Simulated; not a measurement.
This GaB5As6 structure is the end of a relaxation. The cell was found from a structure generator's guess, not taken from experiment.

All numbers below come from DFT PBE, scalar-relativistic, plane waves, PAW. Cutoff 420 eV, Γ-centred mesh, Gaussian smearing, no spin polarisation.

```yaml
crystal:
  lattice:
    - [3.48724, 0.00000, 0.00000]
    - [0.00000, 3.48724, 0.00000]
    - [0.00000, 0.00000, 15.09781]
  atoms:
    - { symbol: Ga, position: [0.50000, 0.50000, 0.00000] }
    - { symbol: B, position: [0.00000, 0.00000, 0.81504] }
    - { symbol: B, position: [0.00000, 0.00000, 0.18496] }
    - { symbol: B, position: [0.50000, 0.50000, 0.34263] }
    - { symbol: B, position: [0.00000, 0.00000, 0.50000] }
    - { symbol: B, position: [0.50000, 0.50000, 0.65737] }
    - { symbol: As, position: [0.50000, 0.00000, 0.10740] }
    - { symbol: As, position: [0.00000, 0.50000, 0.26392] }
    - { symbol: As, position: [0.50000, 0.00000, 0.42133] }
    - { symbol: As, position: [0.00000, 0.50000, 0.57867] }
    - { symbol: As, position: [0.50000, 0.00000, 0.73608] }
    - { symbol: As, position: [0.00000, 0.50000, 0.89260] }
```

The zero of energy is the elements' standard structures at the same level; no fitted shifts are applied.

Question: What space group does it have?

Answer: P-4m2 (No. 115), with Ga and B ordered on zinc blende sites. Conventional cell: a = 3.487 Å, c = 15.098 Å. Ga is surrounded by 4 As at 2.38 Å; around B on a site of symmetry 2mm lie 4 As at 2.10–2.11 Å; around B on a second site of symmetry 2mm lie 4 As at 2.11 Å; As on its first site is surrounded by 2 B at 2.10 Å and 2 Ga at 2.38 Å; 3 more sites not described.

Question: What is its formation energy per atom?

Answer: +0.016 eV/atom. The formation energy is too near zero to say whether this cell lies below the elements.

Question: Is it a metal?

Answer: No, the gap on the 10×10×4 mesh is 0.48 eV.

The last run used a 10×10×4 mesh (in the run's order of axes) for its 12-atom cell and Gaussian smearing of 0.02 eV. Kohn–Sham gaps at this level usually fall short of measured ones. The reference form of As is held partly by dispersion forces, which this level lacks. A structure relaxed within its symmetry needn't be a true minimum.

Wall time of the runs with 12 atoms in the input, where recorded: PBE single point, 11 s; PBE cell relaxation (2 runs), 86 s to 6.1 min each. They ran on one thread of Arm Neoverse V2. Launch command: `dft run input.yaml --threads 1 --pin off --max-ram 2560MiB --backend cpu --events-out ev --progress --plain --runs-dir out`. The times give a sense of scale, and aren't a controlled comparison. The hosts were shared, and the program was a development build.
